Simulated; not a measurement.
Level of theory: DFT PBE, scalar-relativistic, plane waves, PAW. Settings: cutoff 420 eV, Γ-centred meshes spaced at most about 0.3 Å⁻¹, and about 0.25 Å⁻¹ or finer for metals (2π included), Gaussian smearing. No spin polarisation.

Each guess is relaxed in cell and atoms at zero pressure, on a coarse mesh first where it starts far from rest and then on a converged one. The steps can't lower the symmetry of the start, but it can rise. Energies are static (0 K, no zero-point motion).

Two unrelaxed guesses for Ba₆Br:

A.

```
Ba Br
1.0
     0.00000    4.97176    4.97176
     4.97176    0.00000    4.97176
     4.97176    4.97176    0.00000
Ba Br
6 1
Cartesian
  0.0000 0.0000 0.0000
  3.9985 3.9985 3.9985
  5.9450 5.9450 3.9985
  5.9450 3.9985 5.9450
  3.9985 5.9450 5.9450
  7.4576 7.4576 7.4576
  2.4859 2.4859 2.4859
```

B.

```
Ba Br
1.0
     6.37141    0.00000    0.00000
     0.00000    6.37141    0.00000
     0.00000    0.00000    6.37141
Ba Br
6 1
Direct
  0.79856 0.50000 0.50000
  0.20144 0.50000 0.50000
  0.50000 0.50000 0.79856
  0.50000 0.50000 0.20144
  0.50000 0.20144 0.50000
  0.50000 0.79856 0.50000
  0.00000 0.00000 0.00000
```

Problem. Which guess leads to the lower structure, and by how much?

Solution. A ends lower, by 0.81 eV/atom. A: F-43m at 35.1 Å³/atom → F-43m at 79.0 Å³/atom; B: Pm-3m at 36.9 Å³/atom → Pm-3m at 170.9 Å³/atom. Counting Ba atoms around Br (those within 1.25 times the shortest such distance or 1.15 times the sum of covalent radii), the end of A has Br 4 and the end of B has Br 0. End of A. Conventional cell: a = 13.029 Å. Ba on a site of symmetry -43m has 16 Ba at 5.45–5.64 Å and 4 Br at 5.64 Å; around Ba on a site of symmetry 3m lie 1 Br at 3.07 Å, 3 Ba at 4.21 Å, 3 Ba at 5.01 Å and 6 Ba at 5.36–5.45 Å; around Br lie 4 Ba at 3.07 Å and 4 Ba at 5.64 Å; 1 more site not described. End of B. Conventional cell: a = 10.617 Å. Ba is surrounded by 5 Ba at 4.32–4.51 Å, 1 Ba at 6.11 Å and 4 Br at 7.84 Å; Br is surrounded by 24 Ba at 7.84 Å (long contacts).

Ends held by symmetry can be saddle points. A magnetic state wasn't ruled out in cells without spin, among them F-43m, Pm-3m.
